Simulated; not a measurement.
# ThP (rocksalt): the equilibrium volume

Aim: the volume at which the pressure of ThP (rocksalt) vanishes.

Method: DFT PBE, scalar-relativistic, plane waves, PAW.

### Step 1. The starting structure

It takes space group Fm-3m (No. 225, cubic). The conventional cell has a = 6.007 Å, b = 6.007 Å, c = 6.007 Å, α = 90.00°, β = 90.00°, γ = 90.00°. Th (site symmetry m-3m) is surrounded by 6 P at 3.00 Å. P (site symmetry m-3m) has 6 Th at 3.00 Å as nearest neighbours.

Coordinates:

```cif
data_structure
_symmetry_space_group_name_H-M 'P 1'
_symmetry_Int_Tables_number 1
_cell_length_a 4.2476
_cell_length_b 4.2476
_cell_length_c 4.2476
_cell_angle_alpha 60.000
_cell_angle_beta 60.000
_cell_angle_gamma 60.000
_cell_volume 54.19
loop_
_atom_site_label
_atom_site_type_symbol
_atom_site_fract_x
_atom_site_fract_y
_atom_site_fract_z
_atom_site_occupancy
Th1 Th 0.50000 0.50000 0.50000 1
P1 P 0.00000 0.00000 0.00000 1
```

### Step 2. At the starting volume

input.yaml

```yaml
crystal:
  lattice:
    - [0.0, 3.0034799769, 3.0034799769]
    - [3.0034799769, 0.0, 3.0034799769]
    - [3.0034799769, 3.0034799769, 0.0]
  atoms:
    - { symbol: Th, position: [0.5, 0.5, 0.5] }
    - { symbol: P, position: [0.0, 0.0, 0.0] }
basis:
  ecutwfc: 420
  ecutrho_ratio: 4
kpoints:
  mp_grid: { grid: [8, 8, 8] }
hamiltonian:
  xc: pbe
scf:
  occupations: { method: gaussian, width: 0.05 }
output:
  forces: true
  stress: true
  eigenvalues: true
```

Command:

```console
$ dft run input.yaml --threads 8 --pin off --max-ram 12288MiB --backend cpu --events-out ev --progress --plain --runs-dir out
```

Log (excerpt; [...] marks lines left out):

```text
Warning: RAYON_NUM_THREADS=8 ignored (pool sized by the plan → 8); use --threads N
[...]
Pseudopotentials: kind: paw
Pseudopotential: Th, paw, valence charge 12, recommended cutoff 420 eV (normal), Th.paw
Pseudopotential: P, paw, valence charge 5, recommended cutoff 420 eV (normal), P.paw
Functional definition: PBE
[...]
Crystal: 2 atoms, lattice volume = 54.188 Å³
Basis set: ecut = 420 eV, 1067 PW (Γ), exchange–correlation on 60×60×60 points (8 copies of the dense FFT grid, shifted against one another)
Bands: 13, of which v1, the nominal top of the filled ones, is band 9 counted from 1 (8 counted from 0)
Symmetry: 48 space group operations
Space group: Fm-3m (ITA 225), of the structure as read, at distance tolerance 3.8e-5 Å
k-points: 29 of 512
[...]
SCF iter   1: F=—  HF=-13992.395864 eV  |F-HF|=—  |Δ(HF+E_count)|=         —  Δρ=1.39e-3  dr2=3.34e-4  ethr=1.77e-3  ⟨swp⟩=5.6  Hψ=2018  notcnv=0
[...]
SCF iter   6: F=-13992.395600 eV  HF=-13992.395600 eV  |F-HF|=1.80e-9  |Δ(HF+E_count)|=   6.26e-8  Δρ=4.10e-6  dr2=3.34e-9  ethr=2.64e-10  ⟨swp⟩=5.2  Hψ=1925  notcnv=0
[...]
SCF converged after 6 iterations
Free energy (F): -13992.395600 eV
[...]
E sigma→0 (E₀):  -13992.394758 eV
Entropy (-TS):   -0.001683 eV (-0.841 meV/atom)
Fermi energy:    11.930126 eV
[...]
--- Forces (eV/Å), atoms counted from 1 ---
  atom   1  Th     0.00000000    -0.00000000     0.00000000
  atom   2  P     -0.00000000     0.00000000    -0.00000000
[...]
--- Stress (GPa, compression-positive) ---
       -7.212409       0.000000       0.000000
        0.000000      -7.212409       0.000000
        0.000000      -0.000000      -7.212409
  P = ⅓ Tr σ = -7.2124 GPa (-72.124 kbar)
--- Band table (eV; the first three rows and the last of 29) ---
  k-point 0: bands = ["-27.9942", "-5.6725", "-5.6725", "-5.6725", "1.0774", "10.2720", "10.2720", "10.2720", "12.1283", "12.1283", "12.1283", "13.0236", "13.1132"]
[...]
```

It took 0.51 s on 8 threads of an Arm CPU, shared host; peak memory 0.37 GiB.

Result: volume 27.094 Å³/atom, pressure -7.21 GPa, metallic.

### Step 3. Stepping to 25.791 Å³/atom

input.yaml: that of step 2 with these lines changed.

```diff
@@ -2,5 +2,5 @@
   lattice:
-    - [0.0, 3.0034799769, 3.0034799769]
-    - [3.0034799769, 0.0, 3.0034799769]
-    - [3.0034799769, 3.0034799769, 0.0]
+    - [0.0, 2.954548634, 2.954548634]
+    - [2.954548634, 0.0, 2.954548634]
+    - [2.954548634, 2.954548634, 0.0]
   atoms:
```

Command:

```console
$ dft run input.yaml --threads 8 --pin off --max-ram 12288MiB --backend cpu --events-out ev --progress --plain --runs-dir out
```

Log (excerpt; [...] marks lines left out):

```text
Warning: RAYON_NUM_THREADS=8 ignored (pool sized by the plan → 8); use --threads N
[...]
[... 4 set-up lines as earlier in the session ...]
[...]
Crystal: 2 atoms, lattice volume = 51.583 Å³
Basis set: ecut = 420 eV, 965 PW (Γ), exchange–correlation on 60×60×60 points (8 copies of the dense FFT grid, shifted against one another)
Bands: 13, of which v1, the nominal top of the filled ones, is band 9 counted from 1 (8 counted from 0)
[... 1 set-up line as earlier in the session ...]
Space group: Fm-3m (ITA 225), of the structure as read, at distance tolerance 3.7e-5 Å
k-points: 29 of 512
[...]
SCF iter   1: F=—  HF=-13992.478915 eV  |F-HF|=—  |Δ(HF+E_count)|=         —  Δρ=1.45e-3  dr2=3.97e-4  ethr=1.77e-3  ⟨swp⟩=5.7  Hψ=2031  notcnv=0
[...]
SCF iter   6: F=-13992.478527 eV  HF=-13992.478527 eV  |F-HF|=7.82e-10  |Δ(HF+E_count)|=   5.76e-8  Δρ=4.93e-6  dr2=4.10e-9  ethr=2.66e-10  ⟨swp⟩=5.5  Hψ=1987  notcnv=0
[...]
SCF converged after 6 iterations
Free energy (F): -13992.478527 eV
[...]
E sigma→0 (E₀):  -13992.477679 eV
Entropy (-TS):   -0.001695 eV (-0.848 meV/atom)
Fermi energy:    12.583229 eV
[...]
--- Forces (eV/Å), atoms counted from 1 ---
  atom   1  Th     0.00000000    -0.00000000    -0.00000000
  atom   2  P     -0.00000000     0.00000000    -0.00000000
[...]
--- Stress (GPa, compression-positive) ---
       -2.781483       0.000000       0.000000
        0.000000      -2.781483      -0.000000
        0.000000      -0.000000      -2.781483
  P = ⅓ Tr σ = -2.7815 GPa (-27.815 kbar)
--- Band table (eV; the first three rows and the last of 29) ---
  k-point 0: bands = ["-27.1213", "-4.8090", "-4.8090", "-4.8090", "1.6204", "10.9275", "10.9275", "10.9275", "12.7801", "12.7801", "12.7801", "13.7736", "13.8382"]
[...]
```

It took 0.49 s on 8 threads of an Arm CPU, shared host; peak memory 0.36 GiB.

Result: volume 25.791 Å³/atom, pressure -2.78 GPa, metallic.

### Step 4. Next volume: 25.126 Å³/atom

input.yaml: that of step 3 with these lines changed.

```diff
@@ -2,5 +2,5 @@
   lattice:
-    - [0.0, 2.954548634, 2.954548634]
-    - [2.954548634, 0.0, 2.954548634]
-    - [2.954548634, 2.954548634, 0.0]
+    - [0.0, 2.9289128285, 2.9289128285]
+    - [2.9289128285, 0.0, 2.9289128285]
+    - [2.9289128285, 2.9289128285, 0.0]
   atoms:
```

Command:

```console
$ dft run input.yaml --threads 8 --pin off --max-ram 12288MiB --backend cpu --events-out ev --progress --plain --runs-dir out
```

Log (excerpt; [...] marks lines left out):

```text
Warning: RAYON_NUM_THREADS=8 ignored (pool sized by the plan → 8); use --threads N
[...]
[... 4 set-up lines as earlier in the session ...]
[...]
Crystal: 2 atoms, lattice volume = 50.252 Å³
Basis set: ecut = 420 eV, 941 PW (Γ), exchange–correlation on 60×60×60 points (8 copies of the dense FFT grid, shifted against one another)
Bands: 13, of which v1, the nominal top of the filled ones, is band 9 counted from 1 (8 counted from 0)
[... 2 set-up lines as earlier in the session ...]
k-points: 29 of 512
[...]
SCF iter   1: F=—  HF=-13992.490785 eV  |F-HF|=—  |Δ(HF+E_count)|=         —  Δρ=1.51e-3  dr2=5.37e-4  ethr=1.77e-3  ⟨swp⟩=5.7  Hψ=2027  notcnv=0
[...]
SCF iter   6: F=-13992.490366 eV  HF=-13992.490366 eV  |F-HF|=1.18e-10  |Δ(HF+E_count)|=   3.51e-8  Δρ=3.25e-6  dr2=1.78e-9  ethr=1.60e-10  ⟨swp⟩=5.7  Hψ=2049  notcnv=0
[...]
SCF converged after 6 iterations
Free energy (F): -13992.490366 eV
[...]
E sigma→0 (E₀):  -13992.489502 eV
Entropy (-TS):   -0.001727 eV (-0.864 meV/atom)
Fermi energy:    12.939023 eV
[...]
--- Forces (eV/Å), atoms counted from 1 ---
  atom   1  Th     0.00000000    -0.00000000     0.00000000
  atom   2  P     -0.00000000     0.00000000    -0.00000000
[...]
--- Stress (GPa, compression-positive) ---
       -0.000260      -0.000000       0.000000
        0.000000      -0.000260       0.000000
        0.000000      -0.000000      -0.000260
  P = ⅓ Tr σ = -0.0003 GPa (-0.003 kbar)
--- Band table (eV; the first three rows and the last of 29) ---
  k-point 0: bands = ["-26.6461", "-4.3381", "-4.3381", "-4.3381", "1.9207", "11.2871", "11.2871", "11.2871", "13.1351", "13.1351", "13.1351", "14.1796", "14.2337"]
[...]
```

Run time: 0.51 s. Hardware: 8 threads of an Arm CPU, shared host; peak memory 0.36 GiB.

Read off: volume 25.126 Å³/atom, pressure 0.00 GPa, metallic.

### Step 5. Pressure against volume so far

| step | level | mesh | relaxed | volume (Å³/atom) | pressure (GPa) |
| --- | --- | --- | --- | --- | --- |
| 2 | PBE | 8×8×8 | nothing | 27.094 | -7.21 |
| 3 | PBE | 8×8×8 | nothing | 25.791 | -2.78 |
| 4 | PBE | 8×8×8 | nothing | 25.126 | 0.00 |

How the cell compares, before and after:

| cell as typed | before | after | change |
| --- | --- | --- | --- |
| a (Å) | 4.248 | 4.142 | -2.5 % |
| b (Å) | 4.248 | 4.142 | -2.5 % |
| c (Å) | 4.248 | 4.142 | -2.5 % |
| volume (Å³/atom) | 27.094 | 25.126 | -7.3 % |
| shortest distance (Å) | 3.003 | 2.929 | -2.5 % |
| space group | Fm-3m | Fm-3m | same |

### Step 6. Outcome

| quantity | value |
| --- | --- |
| volume | 25.126 Å³/atom |
| pressure | 0.00 GPa |
| conventional cell | a = 5.858 Å, b = 5.858 Å, c = 5.858 Å, α = 90.00°, β = 90.00°, γ = 90.00° |
| gap on the mesh | none (metal) |

What this shows: Over the 3 runs shown the cell moved from 27.09 to 25.13 Å³/atom, a change of -7.3 %, where the pressure is zero within 0.01 GPa. Spin–orbit coupling is left out, though the cell holds Th; in elements this heavy it can shift levels and gaps by tenths of an eV.
